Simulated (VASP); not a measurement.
CuPb:

```xyz
2
Lattice="3.5147 0.0000 0.0000 -1.7573 3.0438 0.0000 0.0000 0.0000 3.4291" Properties=species:S:1:pos:R:3 pbc="T T T"
Cu    0.0000    2.0292    0.0000
Pb    1.7573    1.0146    1.7146
```

The cell was built by a generator and needn't be a form met in nature.

```yaml
Program: VASP 6.6.1
Task: relaxation of cell and atoms
Functional: PBE
Potentials_or_basis: VASP PAW PBE potentials, release 64 (Cu, Pb_d)
Cutoff: 600 eV
k_mesh: 9 × 9 × 8
Occupations: methfessel-paxton, width 0.2 eV
Spin: no spin polarisation
```

At the start: pressure 20.0 GPa; volume 18.34 Å³/atom.

How do energy, volume and symmetry change on relaxing?

Over 17 steps the energy falls by 228.3 meV/atom and the volume is 22.39 Å³/atom (+22.1 %); space group P-6m2 (No. 187, to 0.05 Å).

The path:
```
step  energy change (eV)  largest force (eV/Å)  pressure (GPa)  volume (Å³)
   1              0.0000                0.0000           19.98        36.68
   2             -0.3683                0.0000           -4.17        50.21
   3             -0.4365                0.0000            0.13        45.22
   4             -0.4368                0.0000           -0.25        45.46
   5             -0.4426                0.0000           -0.21        45.43
   6             -0.4545                0.0000           -0.40        45.29
   7             -0.4461                0.0000           -0.79        44.86
   8             -0.4558                0.0000           -0.08        45.18
   9             -0.4560                0.0000           -0.51        45.21
  10             -0.4560                0.0000            0.52        44.38
  11             -0.4567                0.0000            0.14        44.79
  12             -0.4566                0.0000           -0.16        44.88
  13             -0.4566                0.0000           -0.06        44.84
  14             -0.4567                0.0000           -0.17        44.82
  15             -0.4567                0.0000           -0.19        44.81
  16             -0.4566                0.0000            0.15        44.71
  17             -0.4567                0.0000            0.00        44.77
```

Final structure:
```
Cu Pb
1.0
     3.64101    0.00000    0.00000
    -1.82050    3.15321    0.00000
     0.00000    0.00000    3.89991
Cu Pb
1 1
Direct
  0.33333 0.66667 0.00000
  0.66667 0.33333 0.50000
```

Caveat: the volume moved by over 15 % at a fixed basis, so the end points are rough.

Timing: the PBE cell relaxation behind this (2 atoms in its input) took 4 min (wall time) on one MPI rank of Intel Xeon 6975P-C (Granite Rapids). The command was `mpirun -np 1 vasp_std > vasp.out`. The host was shared with other jobs.
